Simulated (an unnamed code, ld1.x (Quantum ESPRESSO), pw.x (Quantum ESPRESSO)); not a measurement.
Mo: does the TM potential hold in the solid?

molybdenum (Mo), norm-conserving Troullier–Martins (Kleinman–Bylander form), made with ld1.x (Quantum ESPRESSO) 7.5 (LDA (PW92), scalar-relativistic). Core [Kr], reference 4d5 5s1 5p0. Waves: 5s (bound): rc 2.75 bohr; 5p (bound, empty): rc 4.20 bohr; 4d (bound): rc 1.60 bohr. Local part: all-electron potential smoothed inside 3.00 bohr (lloc = -1). Core correction: Bessel-smoothed model core inside 1.30 bohr.

Atomic tests: cutoffs needed: 45 Ry and 55 Ry (the cutoffs (Ry, on a coarse ladder) from which the occupation-weighted sum of valence levels, in a spherical-Bessel basis at the reference potential, stays within 10 and 1 mRy of its value at 400 Ry); ghost test: no extra level below or beside the all-electron valence levels (s, p, d, f tested) (spherical-Bessel basis up to 400 Ry, 20 bohr box); configuration tests: 1 of 9 tests not solved or not reliable.

Crystal test: bcc Mo in pw.x 7.5, no spin, 15³ k-points, Fermi–Dirac smearing 0.01 Ry, cutoffs 70/280 Ry. The reference is all-electron LAPW (unnamed code) with the same functional, mesh and smearing; V0 and B0 come from Birch–Murnaghan fits to the pressures at five volumes. Errors are pseudo minus all-electron; Δ is the rms difference of the E(V) curves that follow from these fits, minima aligned, over ±6 % about the mean V0. Mesh and smearing are coarse, so the numbers serve the comparison and aren't converged zero-temperature values; the lattice is a test structure that the element need not adopt.

All-electron: a0 = 3.113 Å (V0 = 15.08 Å³/atom), B0 = 291.6 GPa.

Problem. How far does the potential miss the all-electron equation of state?

Solution. mean pressure error (GPa): +1.73; a0 (Å): 3.119; a0 error (%): +0.20; B0 error (%): -2.2; Δ (meV/atom): 5.7. The largest radius (4.20 bohr) exceeds half the bond length (2.55 bohr), so the spheres overlap, which is one possible source of error among others. Atomic configuration tests: 1 of 9 tests not solved or not reliable. The logarithmic derivative shows an extra or strongly shifted pseudo pole above the reference energy (s near 1.08 Ry, p near 1.84 Ry).

| V (Å³/atom) | P all-electron (GPa) | P pseudo (GPa) |
| --- | --- | --- |
| 14.314 | 16.92 | 18.68 |
| 14.690 | 8.05 | 9.79 |
| 15.067 | 0.24 | 1.97 |
| 15.444 | -6.63 | -4.92 |
| 15.820 | -12.67 | -10.98 |

Problem. At the middle volume, how do free energy and pressure move when the wave cutoff is lowered (ecutrho kept at four times it)?

Solution.

| cutoff (Ry) | shift of F (meV/atom) | shift of P (GPa) |
| --- | --- | --- |
| 32 | +791.7 | -33.60 |
| 42 | +107.3 | -7.02 |
| 56 | +1.9 | -0.28 |

The run at the middle volume (120 k-points, 7 iterations) took about 9.8 s on one core of a shared host (Neoverse-V2, 32 threads, 247 GiB, load 11).
